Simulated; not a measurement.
Theory: DFT PBE, scalar-relativistic, plane waves, PAW. All cells share a 420 eV cutoff and Γ-centred k meshes spaced at most about 0.3 Å⁻¹ (about 0.25 or finer for metals, 2π included). No spin polarisation in the final relaxations.

These are static total energies at zero pressure.

Two forms of Li2SeF were relaxed alike.

1. Space group R-3m (No. 166), trigonal, a = 3.133 Å, c = 18.463 Å. Li has 3 F at 2.14 Å and 3 Se at 2.65 Å; Se has 6 Li at 2.65 Å; F has 6 Li at 2.14 Å.

2. Space group P3m1 (No. 156), trigonal, a = 3.249 Å, c = 6.680 Å. Around Li on its first site lie 1 F at 1.82 Å and 3 Se at 2.50 Å; Li on its second site has 3 F at 1.98 Å and 1 Se at 2.57 Å; Se is surrounded by 4 Li at 2.50–2.57 Å; F has 1 Li at 1.82 Å and 3 Li at 1.98 Å.

**Question.** Which would you expect to be lower, and how large is the difference?

**Answer.** Cell 1 is lower, by 22 meV/atom. Cell 1 has space group R-3m (No. 166), 13.1 Å³/atom and no gap on its mesh; cell 2 has space group P3m1 (No. 156), 15.3 Å³/atom and no gap. Counting F or Se atoms around Li (for each partner element, those within 1.25 times its shortest distance or 1.15 times the sum of covalent radii, where it is the nearest in units of that sum or under 1.3), cell 1 has Li 6 and cell 2 has Li 4. The denser one is the lower, and pressure would at first widen the difference. Both come from invented guesses.

In R-3m, P3m1 an odd number of electrons in the primitive cell allows no gap without spin; a larger cell or a magnetic state could open one. Cells relaxed within their symmetry can be saddle points.

Time and hardware: of two of the runs behind this (PBE cell relaxation; inputs of 4 atoms), the shorter needed 90 s of wall time and the longer 2.5 min, on one thread of Arm Neoverse V1. Launch command: `dft run input.yaml --threads 1 --pin off --max-ram 2560MiB --backend cpu --events-out ev --progress --plain --runs-dir out`. The hosts were shared, so the times are rough. The program was a development build.
